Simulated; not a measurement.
ZnCdS₂ as one 4-atom ordering (R3m) on the zincblende lattice, relaxed with r2SCAN: 12 runs in a PAW code, each a construction of maximally localised Wannier functions. Space group R3m (No. 160), trigonal; conventional cell a = 3.967 Å, c = 19.698 Å, 22.37 Å³ an atom. Zn is surrounded by 4 S at 2.32–2.40 Å; Cd is surrounded by 4 S at 2.50–2.53 Å; S is surrounded by 3 Zn at 2.40 Å and 1 Cd at 2.53 Å; S is surrounded by 1 Zn at 2.32 Å and 3 Cd at 2.50 Å. The calculation is spin-unpolarised, and the structure need not be a phase that has been made.

```xyz
4
Lattice="1.9836 1.1452 6.5659 -1.9836 1.1452 6.5659 0.0000 -2.2904 6.5659" Properties=species:S:1:pos:R:3 pbc="T T T"
Zn    1.9836    1.1452    6.5701
Cd    0.0000    0.0000    9.8094
S     0.0000    0.0000    7.2771
S     0.0000    0.0000   17.3804
```

Windows count from the top of the filled bands; a dash means that no such window was set (without an outer window there is no disentanglement). Rows marked drawn have settings drawn at random (some not listed).

```
functional  SCF mesh      trial orbitals  functions   mesh  window (eV)  frozen (eV)  settings  Ω total (Å²)  Ω invariant (Å²)  largest spread (Å²)  least projectability  interpolation miss of the model's filled bands (eV, to the nearest computed level)
       PBE     6×6×6            S s, S p          8  6×6×6            –            –    chosen         17.16             16.54                 2.36                  0.74                                                                               0.062
       PBE     6×6×6            S s, S p          8  4×4×4            –            –    chosen         15.96             15.24                 2.25                  0.75                                                                               0.160
       PBE     6×6×6            S s, S p          8  8×8×8            –            –    chosen         17.65             17.08                 2.40                  0.74                                                                               0.022
       PBE     6×6×6                 S p          6  6×6×6            –            –    chosen         17.27             16.86                 3.07                  0.72                                                                               0.064
       PBE     6×6×6     Cd d, Zn d, S p         16  6×6×6            –            –    chosen         18.07             17.38                 2.20                  0.80                                                                               0.063
       PBE     6×6×6          Cd d, Zn d         10  6×6×6            –            –    chosen          9.79              9.60                 1.32                  0.80                                                                               0.019
    r2SCAN     6×6×6            S s, S p          8  6×6×6            –            –    chosen         16.71             16.07                 2.30                  0.76                                                                               0.045
    r2SCAN     6×6×6                 S p          6  6×6×6            –            –    chosen         16.78             16.41                 2.97                  0.73                                                                               0.046
     HSE06     6×6×6            S s, S p          8  6×6×6            –            –    chosen         15.03             14.36                 2.04                  0.78                                                                                   –
     HSE06     6×6×6     Cd d, Zn d, S p         16  6×6×6            –            –    chosen         17.36             16.74                 2.08                  0.81                                                                                   –
       PBE     6×6×6  S p (plain search)          6  6×6×6            –            –     drawn         17.27             16.86                 3.07                  0.72                                                                               0.063
       PBE     6×6×6            S s, S p          8  5×5×5            –            –     drawn         16.71             16.05                 2.32                  0.74                                                                               0.103
```

A dash in the last column means that the miss wasn't evaluated.

For S s, S p with PBE the spread goes 15.96 Å² (4×4×4), 17.16 Å² (6×6×6), 17.65 Å² (8×8×8): finite differences on a coarse mesh understate it.

The runs are scalar-relativistic, without spin-orbit coupling.

Cost: 12 timed runs behind this (inputs of 4 atoms) needed 5 s to 8.8 min of wall time each (median 6.7 s), on 4 threads of Arm Neoverse V1. Launch command: `dft run input.yaml --threads 4 --pin off --max-ram 3686MiB --backend cpu --events-out ev --progress --plain --runs-dir out`. The hosts were shared, and the program was a development build.
